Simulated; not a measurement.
# Bi2Te2S: band gap under strain

How does strain move the band edges of Bi2Te2S in the tetradymite structure, and do the functionals agree on it? States: +2.0 % equal strain in all directions.

Program: an electronic-structure code. PAW datasets, plane waves. Computed at 0 K without zero-point motion; spin polarisation is off.

## 1. The cell

The unstrained cell was relaxed with r2SCAN+rVV10; in each strained cell the atoms were relaxed again with r2SCAN+rVV10. Names of k-points are those of the unstrained zone, where strain can split equivalent points. First state: +2.0 % equal strain in all directions.

It is trigonal, R-3m (No. 166); a = 4.341 Å, c = 31.039 Å in the conventional setting, 33.77 Å³ an atom. Around Bi lie 3 S at 3.04 Å and 3 Te at 3.05 Å; around Te lie 3 Bi at 3.05 Å; around S lie 6 Bi at 3.04 Å.

The structure in full:

```cif
data_structure
_symmetry_space_group_name_H-M 'P 1'
_symmetry_Int_Tables_number 1
_cell_length_a 10.6456
_cell_length_b 10.6456
_cell_length_c 10.6456
_cell_angle_alpha 23.528
_cell_angle_beta 23.528
_cell_angle_gamma 23.528
_cell_volume 168.84
loop_
_atom_site_label
_atom_site_type_symbol
_atom_site_fract_x
_atom_site_fract_y
_atom_site_fract_z
_atom_site_occupancy
Bi1 Bi 0.38860 0.38860 0.38860 1
Bi2 Bi 0.61140 0.61140 0.61140 1
Te1 Te 0.22182 0.22182 0.22182 1
Te2 Te 0.77818 0.77818 0.77818 1
S1 S 0.00000 0.00000 0.00000 1
```

From earlier runs on the unstrained cell: PBE 0.35 eV, r2SCAN 0.60 eV, HSE06 0.75 eV; a = 4.256 Å, c = 30.430 Å.

## 2. +2.0 % equal strain in all directions: PBE

input.yaml reads:

```yaml
crystal:
  lattice:
    - [2.1704623941, 1.2531170475, 10.3463637807]
    - [-2.1704623941, 1.2531170475, 10.3463637807]
    - [0.0, -2.506234095, 10.3463637807]
  atoms:
    - { symbol: Bi, position: [0.3885958163, 0.3885958163, 0.3885958163] }
    - { symbol: Bi, position: [0.6114041837, 0.6114041837, 0.6114041837] }
    - { symbol: Te, position: [0.2218218842, 0.2218218842, 0.2218218842] }
    - { symbol: Te, position: [0.7781781158, 0.7781781158, 0.7781781158] }
    - { symbol: S, position: [0.0, 0.0, 0.0] }
kpoints:
  mp_grid: { grid: [8, 8, 8] }
  band_path:
    path:
      - [0.0, 0.0, 0.0]
      - [0.5, 0.5, 0.5]
      - [0.8235538361, 0.1764461639, 0.5]
      - [0.5, -0.1764461639, 0.1764461639]
      - [0.5, 0.0, 0.0]
      - [0.338223082, -0.338223082, 0.0]
      - [0.661776918, 0.0, 0.338223082]
      - [0.5, 0.0, 0.5]
    npoints: 1
hamiltonian:
  xc: pbe
scf:
  occupations: { method: fermi_dirac, width: 0.02 }
  n_extra_bands: 5
output:
  forces: true
  stress: true
  eigenvalues: true
```

The run is started by

```console
$ dft run input.yaml --threads 4 --pin off --max-ram 4608MiB --backend cpu --events-out ev --progress --plain --runs-dir out
```

The log of the run, shortened:

```text
Warning: RAYON_NUM_THREADS=4 ignored (pool sized by the plan → 4); use --threads N
[...]
scf.n_extra_bands = 5 over 34 filled bands (N_el = 68.0): the run solves 39 bands
[...]
Pseudopotentials: kind: paw
Pseudopotential: Bi, paw, valence charge 15, recommended cutoff 420 eV (normal), Bi.paw
Pseudopotential: Te, paw, valence charge 16, recommended cutoff 420 eV (normal), Te.paw
Pseudopotential: S, paw, valence charge 6, recommended cutoff 420 eV (normal), S.paw
Functional definition: PBE
[...]
Crystal: 5 atoms, lattice volume = 168.843 Å³
Basis set: ecut = 420 eV, 3293 PW (Γ), FFT grids on a1−a3, a2−a3, a3, exchange–correlation on 60×60×144 points (8 copies of the dense FFT grid, shifted against one another)
Bands: 39, of which v1, the nominal top of the filled ones, is band 34 counted from 1 (33 counted from 0)
Symmetry: 12 space group operations
Space group: R-3m (ITA 166), of the structure as read, at distance tolerance 5.5e-5 Å
k-points: 65 of 512
[...]
SCF iter   1: F=—  HF=-39656.536733 eV  |F-HF|=—  |Δ(HF+E_count)|=         —  Δρ=1.38e-3  dr2=7.66e-3  ethr=1.77e-3  ⟨swp⟩=8.5  Hψ=10829  notcnv=0
[...]
SCF iter   7: F=-39656.533793 eV  HF=-39656.533793 eV  |F-HF|=9.73e-9  |Δ(HF+E_count)|=   4.73e-7  Δρ=4.77e-6  dr2=4.19e-8  ethr=1.47e-10  ⟨swp⟩=10.4  Hψ=12190  notcnv=0
[...]
NSCF: frozen V_eff on 8 k-points
SCF converged after 7 iterations
Free energy (F): -39656.533793 eV
[...]
E sigma→0 (E₀):  -39656.533793 eV
Entropy (-TS):   -0.000000 eV (-0.000 meV/atom)
Fermi energy:    7.643465 eV
[...]
--- Forces (eV/Å), atoms counted from 1 ---
  atom   1  Bi     0.00000000    -0.00000000    -0.07932782
  atom   2  Bi     0.00000000     0.00000000     0.07932782
  atom   3  Te     0.00000000    -0.00000000    -0.14049449
  atom   4  Te     0.00000000     0.00000000     0.14049449
  atom   5  S     -0.00000000     0.00000000     0.00000000
[...]
--- Stress (GPa, compression-positive) ---
       -0.306202       0.000000       0.000000
        0.000000      -0.306202       0.000000
        0.000000       0.000000       0.698800
  P = ⅓ Tr σ = 0.0288 GPa (0.288 kbar)
--- Band table (eV; the first three rows and the last of 65) ---
[...]
```

Run time: 15 s. Hardware: 4 threads of Intel Xeon at 2.50GHz (Skylake/Cascade Lake), shared host; peak memory 0.72 GiB.

PBE gives a direct gap of 0.41 eV at Γ.

Near the gap, in eV above the top of the last filled band v; c is the band after it:

```csv
point,v−1,v,c,c+1
Γ,-0.58,0.00,0.41,1.45
T,-0.68,-0.50,0.83,1.60
H_2,-0.66,-0.47,1.89,2.65
H_0,-0.66,-0.47,1.89,2.65
L,-0.82,-0.50,1.26,2.24
S_0,-0.71,-0.47,1.91,2.84
```

## 3. +2.0 % equal strain in all directions: r2SCAN

Edit input.yaml of step 2 so:

```diff
@@ -25,5 +25,5 @@
 hamiltonian:
-  xc: pbe
+  xc: r2scan
 scf:
-  occupations: { method: fermi_dirac, width: 0.02 }
+  occupations: { method: fixed }
   n_extra_bands: 5
```

The run is started by

```console
$ dft run input.yaml --threads 4 --pin off --max-ram 4608MiB --backend cpu --events-out ev --progress --plain --runs-dir out
```

The log of the run, shortened:

```text
Warning: RAYON_NUM_THREADS=4 ignored (pool sized by the plan → 4); use --threads N
[...]
scf.n_extra_bands = 5 over 34 filled bands (N_el = 68.0): the run solves 39 bands
[...]
[... 1 set-up line as earlier in the session ...]
Pseudopotential: Bi, paw, valence charge 15, recommended cutoff 500 eV (meta_gga), Bi.paw
Pseudopotential: Te, paw, valence charge 16, recommended cutoff 500 eV (meta_gga), Te.paw
Pseudopotential: S, paw, valence charge 6, recommended cutoff 500 eV (meta_gga), S.paw
Functional definition: r2SCAN
[...]
Crystal: 5 atoms, lattice volume = 168.843 Å³
Basis set: ecut = 500 eV, 4273 PW (Γ), FFT grids on a1−a3, a2−a3, a3, exchange–correlation on 128×128×320 points (64 copies of the dense FFT grid, shifted against one another)
Bands: 39, of which v1, the nominal top of the filled ones, is band 34 counted from 1 (33 counted from 0)
[... 1 set-up line as earlier in the session ...]
[...]
SCF iter   7: F=-39719.222738 eV  HF=-39719.222738 eV  |F-HF|=1.84e-8  |Δ(HF+E_count)|=   6.25e-7  Δρ=5.35e-6  dr2=8.20e-8  dr2_τ=2.08e-9  ethr=1.47e-10  ⟨swp⟩=10.9  Hψ=16127  notcnv=0
[...]
NSCF: frozen V_eff on 8 k-points
SCF converged after 7 iterations
Free energy (F): -39719.222738 eV
[...]
E sigma→0 (E₀):  -39719.222738 eV
Fermi energy:    7.271101 eV
[...]
--- Forces (eV/Å), atoms counted from 1 ---
  atom   1  Bi     0.00000000     0.00000000     0.03568809
  atom   2  Bi     0.00000000    -0.00000000    -0.03568809
  atom   3  Te     0.00000000     0.00000000     0.02237151
  atom   4  Te     0.00000000    -0.00000000    -0.02237151
  atom   5  S      0.00000000     0.00000000     0.00000000
[...]
--- Stress (GPa, compression-positive) ---
       -1.165732       0.000000       0.000000
        0.000000      -1.165732       0.000000
        0.000000       0.000000      -0.112872
  P = ⅓ Tr σ = -0.8148 GPa (-8.148 kbar)
--- Band table (eV; the first three rows and the last of 65) ---
[...]
```

Run time: 29 s. Hardware: 4 threads of Intel Xeon at 2.50GHz (Skylake/Cascade Lake), shared host; peak memory 1.1 GiB.

The r2SCAN gap is 0.66 eV, direct at Γ.

Stress along x, y, z: -1.17, -1.17, -0.11 GPa (compression positive).

## 4. +2.0 % equal strain in all directions: HSE06

Edit input.yaml of step 3 so:

```diff
@@ -12,3 +12,3 @@
 kpoints:
-  mp_grid: { grid: [8, 8, 8] }
+  mp_grid: { grid: [4, 4, 4] }
   band_path:
@@ -25,3 +25,3 @@
 hamiltonian:
-  xc: r2scan
+  xc: hse06
 scf:
@@ -33 +33,5 @@
   eigenvalues: true
+  write_density: true
+  write_potential: true
+  elf: true
+  volumetric_format: npy
```

The run is started by

```console
$ dft run input.yaml --threads 4 --pin off --max-ram 4608MiB --backend cpu --events-out ev --progress --plain --runs-dir out
```

The log of the run, shortened:

```text
Warning: output.stress: scf.convergence.dr2_threshold = 1e-7 eV (the SCF's general default) is looser than the 5e-10 eV advised for a printed stress (1e-10 eV for each atom of the cell: 5). What an SCF threshold leaves in a stress goes as its square root, and in the free energy as the [...]
Warning: output.stress: scf.exx.energy_threshold = 1e-6 eV is looser than the 5e-8 eV advised for a stress under a hybrid functional (1e-8 eV for each atom of the cell: 5). Every SCF of the exchange loop can meet its threshold on dr2 while the loop round them stops early: no threshold on [...]
Warning: RAYON_NUM_THREADS=4 ignored (pool sized by the plan → 4); use --threads N
[...]
scf.n_extra_bands = 5 over 34 filled bands (N_el = 68.0): the run solves 39 bands
[...]
[... 4 set-up lines as earlier in the session ...]
Functional definition: HSE06
[...]
hybrid outer 2: dexx = +8.955e-7 eV, tail = 1.79e-8 eV, Δε = 2.51e-3 eV (about 6.07e-5 eV left of the loop's levels), ΔF = 3.05e-3 eV/Å (tail 4.69e-4)
NSCF: frozen V_eff on 8 k-points
hybrid SCF converged: 2 outer / 13 inner (+5 warm-up), last move |dexx| = 8.95e-7 eV, tail = 1.79e-8 eV
Stability not checked: this state was not tested for a lower state beside it, because the functional holds exact exchange (a hybrid, or Hartree-Fock), whose exchange loop this test does not read (fock_operator; see scf.lower_state_search)
Free energy (F): -39673.228787 eV
Frozen-core exchange: fock
[...]
E sigma→0 (E₀):  -39673.228787 eV
Fermi energy:    7.104589 eV
[...]
--- Forces (eV/Å), atoms counted from 1 ---
  atom   1  Bi     0.00000000     0.00000000     0.15240474
  atom   2  Bi     0.00000000    -0.00000000    -0.15240474
  atom   3  Te     0.00000000     0.00000000     0.21017780
  atom   4  Te     0.00000000    -0.00000000    -0.21017780
  atom   5  S     -0.00000000     0.00000000     0.00000000
[...]
--- Stress (GPa, compression-positive) ---
       -1.891311       0.000000       0.000000
        0.000000      -1.891311       0.000000
        0.000000       0.000000      -0.924523
  P = ⅓ Tr σ = -1.5690 GPa (-15.690 kbar)
--- Band table (eV; the first three rows and the last of 13) ---
[...]
```

Run time: 5.9 min. Hardware: 4 threads of Intel Xeon at 2.50GHz (Skylake/Cascade Lake), shared host; peak memory 3.4 GiB.

Gap with HSE06: 0.84 eV, direct (Γ).

## 5. Results

Least gap in eV (negative: overlap), with the change from the unstrained cell in brackets:

| state | volume change (%) | PBE | r2SCAN | HSE06 |
| --- | --- | --- | --- | --- |
| +2.0 % equal strain in all directions | +6.1 | 0.41 (+0.06) | 0.66 (+0.06) | 0.84 (+0.09) |

The HSE06 gap moves by +0.088 eV under +2.0 % equal strain in all directions. Spin-orbit coupling is left out of the table, though the cell holds Bi (Z = 83); in an element this heavy it can shift bands and gaps by tenths of an eV.
